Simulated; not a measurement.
# From the elastic tensor of Si3Cl2 to moduli and sound speeds

All numbers below come from DFT PBE, scalar-relativistic, plane waves, PAW. Cutoff 420 eV, 6×6×6 k-points (Γ-centred), fixed occupations. No spin polarisation.

Space group P-42_1m (No. 113), tetragonal, a = 5.953 Å, c = 5.573 Å. Si on a site of symmetry -4 is surrounded by 4 Si at 2.50 Å; Si on a site of symmetry m is surrounded by 1 Cl at 2.13 Å and 3 Si at 2.47–2.50 Å; around Cl lies 1 Si at 2.13 Å.

It was reached by relaxing an invented guess, and it needn't be the stable form of this composition.

Relaxed-ion constants (GPa, on the Cartesian axes of the calculation):
```
113.7  37.0  16.1   0.0   0.0   0.0
 37.0 113.7  16.1   0.0   0.0   0.0
 16.1  16.1  64.2   0.0   0.0   0.0
  0.0   0.0   0.0  35.0   0.0   0.0
  0.0   0.0   0.0   0.0  35.0   0.0
  0.0   0.0   0.0   0.0   0.0  49.8
```

Density 2.610 g/cm³; 10 atoms in 197.46 Å³.

With S = C⁻¹: B_V = (C11+C22+C33+2(C12+C13+C23))/9, G_V = (C11+C22+C33−C12−C13−C23+3(C44+C55+C66))/15, 1/B_R = S11+S22+S33+2(S12+S13+S23), 15/G_R = 4(S11+S22+S33−S12−S13−S23)+3(S44+S55+S66); Hill is their mean. Then v_l = √((B+4G/3)/ρ), v_t = √(G/ρ), v_m = [(2/v_t³+1/v_l³)/3]^(−1/3) and Θ = (ħ/k_B)·v_m·(6π²n/V)^(1/3) for n atoms in the volume V; E = 9BG/(3B+G), ν = (3B−2G)/(2(3B+G)) and A^U = 5G_V/G_R + B_V/B_R − 6.

```json
{"Bulk modulus, Voigt / Reuss / Hill": "47.8 / 42.6 / 45.2 GPa", "Shear modulus, Voigt / Reuss / Hill": "38.8 / 37.1 / 37.9 GPa", "Young's modulus": "89 GPa", "Poisson ratio": "0.172", "Pugh ratio B/G": "1.19 (under 1.75, the rule of thumb for brittle)", "Universal anisotropy index": "0.34", "Longitudinal and transverse sound speeds": "6059 and 3813 m/s", "Debye temperature from the mean sound speed": "462 K"}
```

Time and hardware: the PBE elastic-constant run behind this (10 atoms in its input) took 16 min of wall time on one thread of AMD EPYC 9R45 (Zen 5), with a peak memory of 0.88 GiB. Launch command: `dft run input.yaml --threads 1 --pin off --max-ram 2560MiB --backend cpu --events-out ev --progress --plain --runs-dir out`. The host was shared with other jobs. The program was a development build.
